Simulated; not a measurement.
Level of theory: DFT PBE, scalar-relativistic, plane waves, PAW. Settings: cutoff 420 eV, Γ-centred meshes spaced at most about 0.3 Å⁻¹, and about 0.25 Å⁻¹ or finer for metals (2π included), Gaussian smearing. No spin polarisation in the final relaxations.

Each of these unrelaxed guesses is relaxed in cell and atoms within its symmetry. A guess keeps its type if space group and coordination stay and the shape of the cell changes little (axis ratios within about 15 %, angles within 6°); the volume may change.

1. GaCuC4N4 (collinear spin from parallel moments)

Space group P-43m (No. 215). a = 5.858 Å, b = 5.858 Å, c = 5.858 Å, α = 90.00°, β = 90.00°, γ = 90.00°
| atom | site | symmetry | x | y | z |
| --- | --- | --- | --- | --- | --- |
| Ga | 1a | -43m | 0.0000 | 0.0000 | 0.0000 |
| Cu | 1b | -43m | 0.5000 | 0.5000 | 0.5000 |
| C | 4e | .3m | 0.1869 | 0.1869 | 0.1869 |
| N | 4e | .3m | 0.3022 | 0.3022 | 0.3022 |

2. SnPb3S4

Space group I4/mmm (No. 139). a = 5.995 Å, b = 5.995 Å, c = 11.990 Å, α = 90.00°, β = 90.00°, γ = 90.00°
```tsv
atom	site	symmetry	x	y	z
Sn	2a	4/mmm	0.0000	0.0000	0.0000
Pb	2b	4/mmm	0.5000	0.5000	0.0000
Pb	4d	-4m2	0.0000	0.5000	0.2500
S	4e	4mm	0.5000	0.5000	0.2500
S	4c	mmm.	0.0000	0.5000	0.0000
```

3. ScAlC2N2

Space group P-1 (No. 2). a = 4.038 Å, b = 4.075 Å, c = 6.421 Å, α = 72.14°, β = 72.77°, γ = 88.74°
```json
{"atom": "Sc", "site": "1a", "symmetry": "-1", "x": "0.0000", "y": "0.0000", "z": "0.0000"}
{"atom": "Al", "site": "1h", "symmetry": "-1", "x": "0.5000", "y": "0.5000", "z": "0.5000"}
{"atom": "C", "site": "2i", "symmetry": "1", "x": "0.1961", "y": "0.1961", "z": "0.1961"}
{"atom": "N", "site": "2i", "symmetry": "1", "x": "0.3096", "y": "0.3096", "z": "0.3096"}
```

4. YCdC4N4

Space group P-43m (No. 215). a = 6.213 Å, b = 6.213 Å, c = 6.213 Å, α = 90.00°, β = 90.00°, γ = 90.00°
```tsv
atom	site	symmetry	x	y	z
Y	1b	-43m	0.5000	0.5000	0.5000
Cd	1a	-43m	0.0000	0.0000	0.0000
C	4e	.3m	0.1859	0.1859	0.1859
N	4e	.3m	0.2946	0.2946	0.2946
```

**Question.** Which guesses survive the relaxation?

**Answer.** Guesses 1, 2 and 4 keep their type.

```
guess  kept  start group  end group  V start (Å³/atom)  V end  b/a and c/a, end over start  nearest neighbours start  nearest neighbours end
    1   yes        P-43m      P-43m               20.1   20.2                   1.00, 1.00      C 1, Cu 4, Ga 4, N 1    C 1, Cu 4, Ga 4, N 1
    2   yes       I4/mmm     I4/mmm               26.9   26.6                   1.00, 1.00           Pb 6, S 6, Sn 6         Pb 6, S 6, Sn 6
    3    no          P-1       C2/m               16.0   10.6                            -      Al 2, C 1, N 1, Sc 2    Al 6, C 1, N 1, Sc 6
    4   yes        P-43m      P-43m               24.0   28.1                   1.00, 1.00       C 1, Cd 4, N 1, Y 4     C 1, Cd 4, N 1, Y 4
```

Neighbours count within 15 % of an atom's shortest distance; end groups are read at 0.02 Å (0.05 Å in metals).

These runs have no spin–orbit coupling, which can matter for Pb. A magnetic state wasn't ruled out in cells without spin, among them YCdC4N4 P-43m. Cells relaxed within their symmetry can be saddle points.

Run times: 4 of the runs behind this (PBE cell relaxation; inputs of 6 to 10 atoms) took 9.4 s to 4.8 min of wall time each, on one thread of various AMD EPYC and Intel Xeon processors. Launch command: `dft run input.yaml --threads 1 --pin off --max-ram 2560MiB --backend cpu --events-out ev --progress --plain --runs-dir out`. The hosts were shared, and the program was a development build.
